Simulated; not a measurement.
**Two states of SrCoO$_{3}$**

```
CELL_PARAMETERS angstrom
3.73483 0.00000 0.00000
0.00000 3.73483 0.00000
0.00000 0.00000 3.73483
ATOMIC_POSITIONS crystal
Co 0.00000 0.00000 0.00000
O 0.50000 0.00000 0.00000
O 0.00000 0.50000 0.00000
O 0.00000 0.00000 0.50000
Sr 0.50000 0.50000 0.50000
```

The numbers come from plane-wave PAW DFT: PBE, with U_eff = 6.01 eV on Co d (all-electron-ortho-atomic projectors), 420 eV, 6×6×6 Γ-centred k points, gaussian occupations (width 0.0488 eV). Nothing was relaxed.

State A: no moments (no spin polarisation). State B: Co1 up (collinear spin).

Task: Which state is lower, and how do they differ?

Result: State B is lower by 89.6 meV an atom at zero smearing.

```
state  free energy (meV/atom)  largest moment in a small sphere (μB)  net moment (μB/cell)  gap on mesh (eV)  pressure (GPa)  largest force (eV/Å)
    A                    89.2                                   0.00                  0.00             metal            15.7                  0.00
    B                     0.0                                   1.78                  1.02             metal            22.5                  0.00
```

Origin: a known structure type with other elements, at an estimated volume, so it need not be a known compound. Caveats: another magnetic order, which this cell may not hold, can open a gap; atoms or cell far from equilibrium; odd electron count without spin polarisation, so a magnetic state may lie lower.

Timing: of two timed runs behind this (inputs of 5 atoms), the shorter needed 30 s of wall time and the longer 2.8 min, on one thread (processor not recorded). The program was a development build.
